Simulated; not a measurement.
# Is this LuH2 structure a true minimum?

The structure comes from a generated guess, relaxed at this level; another structure or a mixture of phases may lie lower.

Computed with DFT PBE, scalar-relativistic, plane waves, PAW. Cutoff 420 eV; k points 12×12×6 on the computed 6-atom cell (Γ-centred); Gaussian smearing, width 0.10 eV; no spin polarisation.

The cell below (6 atoms, space group P6_3/mmc (No. 194)) is relaxed within its symmetry.

```yaml
crystal:
  lattice:
    - [3.46270, 0.00000, 0.00000]
    - [-1.73135, 2.99879, 0.00000]
    - [0.00000, 0.00000, 6.19576]
  atoms:
    - { symbol: Lu, position: [0.33333, 0.66667, 0.25000] }
    - { symbol: Lu, position: [0.66667, 0.33333, 0.75000] }
    - { symbol: H, position: [0.33333, 0.66667, 0.59405] }
    - { symbol: H, position: [0.66667, 0.33333, 0.09405] }
    - { symbol: H, position: [0.33333, 0.66667, 0.90595] }
    - { symbol: H, position: [0.66667, 0.33333, 0.40595] }
```

For the test a repeat of it with 12 atoms (edges 3.46, 3.46, 12.39 Å) was strained at random (σ = 1.5 % a component), the atoms were moved at random (σ = 0.05 Å), and all was relaxed again on a coarse 6×6×2 mesh (in the run’s order of axes) with 0.20 eV smearing, with no symmetry imposed.

Problem. What happens?

Solution. It returns, within 1 meV/atom of the unmoved cell on that mesh and with the same symmetry when read at 0.1 Å. No instability shows in this cell; modes of other wave vectors, which need another repeat, aren't tested.

Wall time of the runs, where recorded: PBE single point (12 atoms), 5.7 s; PBE cell relaxation (2 runs, 6 to 12 atoms), 36 s to 2.9 min each. They ran on one thread of Intel Xeon at 2.8 GHz (Skylake/Cascade Lake). The times give a sense of scale, and aren't a controlled comparison. The hosts were shared, so the times are rough. The program was a development build.
